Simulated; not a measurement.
A crystal relaxed with r2SCAN has space group Pm (No. 6) and a = 5.124 Å, b = 4.036 Å, c = 7.087 Å, β = 90.0°.

```json
{"atom": "Y", "site": "1a", "x": "0.0447", "y": "0.0000", "z": "0.3277"}
{"atom": "Y", "site": "1b", "x": "0.0432", "y": "0.5000", "z": "0.8413"}
{"atom": "Y", "site": "1b", "x": "0.5484", "y": "0.5000", "z": "0.1655"}
{"atom": "Xx", "site": "1a", "x": "0.5491", "y": "0.0000", "z": "0.6646"}
{"atom": "N", "site": "1a", "x": "0.5875", "y": "0.0000", "z": "0.3188"}
{"atom": "N", "site": "1b", "x": "0.5865", "y": "0.5000", "z": "0.8478"}
{"atom": "N", "site": "1b", "x": "0.0803", "y": "0.5000", "z": "0.1671"}
{"atom": "N", "site": "1a", "x": "0.0601", "y": "0.0000", "z": "0.6672"}
```

With r2SCAN the valence top lies at Γ and the conduction bottom at Γ–Z (0.66 of the way from Γ), 1.58 eV higher; the smallest vertical gap, at Γ–Z (0.60 of the way from Γ), is 1.71 eV. HSE06 gives an indirect gap of 2.21 eV, from Γ to Γ–Z (0.66 of the way from Γ); the least direct gap is 2.36 eV at Γ–Z (0.60 of the way from Γ). Meshes: r2SCAN 6×6×4, HSE06 4×4×2. r2SCAN's ε∞ is 6.5, 6.2 and 6.1 along x, y and z.

**Question.** Which element is Xx?
A. La
B. Lu
C. Sc

**Answer.** A. Xx is La: LaY3N4 as one 8-atom ordering (Pm) on the wurtzite lattice (it has left that coordination). Y has 5 N at 2.32–2.78 Å; Y has 5 N at 2.26–2.73 Å; La has 5 N at 2.41–2.62 Å; N has 4 Y at 2.30–2.78 Å and 1 La at 2.46 Å; N has 3 Y at 2.26–2.78 Å and 2 La at 2.41 Å; N has 5 Y at 2.32–2.73 Å; N has 3 Y at 2.37–2.41 Å and 2 La at 2.51–2.62 Å.

Simulation only: spin-unpolarised, and no claim that this is the phase found in nature.

Spin-orbit coupling is left out.

Where an edge lies off the special points, it is a point of the mesh or the k point where a search put PBE's edge or least direct gap, reused for the other functionals, whose own edges may lie a little apart.

The meshes of the hybrids are coarse, so their gaps aren't converged to the digits shown.

Run times: 7 timed runs behind this (inputs of 8 atoms) took 18 s to 3.5 min of wall time each (median 2 min), on 4 threads of Arm Neoverse V2. For example: PBE band structure, 18 s; r2SCAN single point, 27 s; PBE relaxation, 1.8 min; r2SCAN relaxation, 2 min; HSE06 single point, 2.4 min. Launch command: `dft run input.yaml --threads 4 --pin off --max-ram 6451MiB --backend cpu --events-out ev --progress --plain --runs-dir out`. This isn't a like-for-like benchmark. The hosts were shared, and the program was a development build.
